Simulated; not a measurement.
Level of theory: DFT PBE, scalar-relativistic, plane waves, PAW. All cells share a 420 eV cutoff and Γ-centred k meshes spaced about 0.3 Å⁻¹ or finer (0.25 for metals, 2π included). No spin polarisation.

Relaxed structures of AlIn2B2As, with energies over the first row. Coordination counts Al, B or In atoms around As (for each partner element, those within 1.25 times its shortest distance or 1.15 times the sum of covalent radii, where it is the nearest in units of that sum or under 1.3; a plus sign parts groups by distance over the sum of covalent radii).

```csv
#,form,sites,V (Å³/atom),coordination,ΔE (meV/atom)
1,Cm,"Al 2a; In 4b; B 2a, 2a; As 2a",19.8,As 7,0
2,I-4m2,Al 2d; In 4e; B 4f; As 2a,18.9,As 4,47
```

A further structure, relaxed alike:

Space group P-6m2 (No. 187). a = 4.014 Å, b = 4.014 Å, c = 9.387 Å, α = 90.00°, β = 90.00°, γ = 120.00°
```csv
atom,site,symmetry,x,y,z
Al,1e,-6m2,0.6667,0.3333,0.0000
In,2g,3m.,0.0000,0.0000,0.3372
B,2h,3m.,0.3333,0.6667,0.5852
As,1a,-6m2,0.0000,0.0000,0.0000
```

Task: Place it among the others.

Result: It is the highest, 136 meV/atom above row 1, with space group P-6m2 (No. 187) and 21.8 Å³/atom. Counting Al, B or In atoms around As, this cell has As 3+2 and row 1 has As 7. This cell and row 1 both hold B–B pairs. Al has 3 As at 2.32 Å; around In lie 3 B at 2.43 Å; B has 1 B at 1.60 Å and 3 In at 2.43 Å; around As lie 3 Al at 2.32 Å and 2 In at 3.17 Å.

Even the lowest cell shown lies +0.37 eV/atom against the elements' standard structures at this level. With atoms moved at random, row 1 (by 48 meV/atom) fell into a lower structure. Row 2 and the further cell had no clear such test and can be saddle points. Some types were kept out of the candidates beforehand, so the set may lack a known form.

Wall times, where recorded: PBE cell relaxation (3 runs, 6 atoms), 2.7 to 6.2 min each on one thread; PBE phonon run, 8.3 min on 3 threads. They ran on Arm Neoverse V1. Launch command of the longest: `dft run input.yaml --threads 3 --pin off --max-ram 7680MiB --backend cpu --events-out ev --progress --plain --runs-dir out`. Each time covers all that its run computed. The hosts were shared with other jobs. The program was a development build.
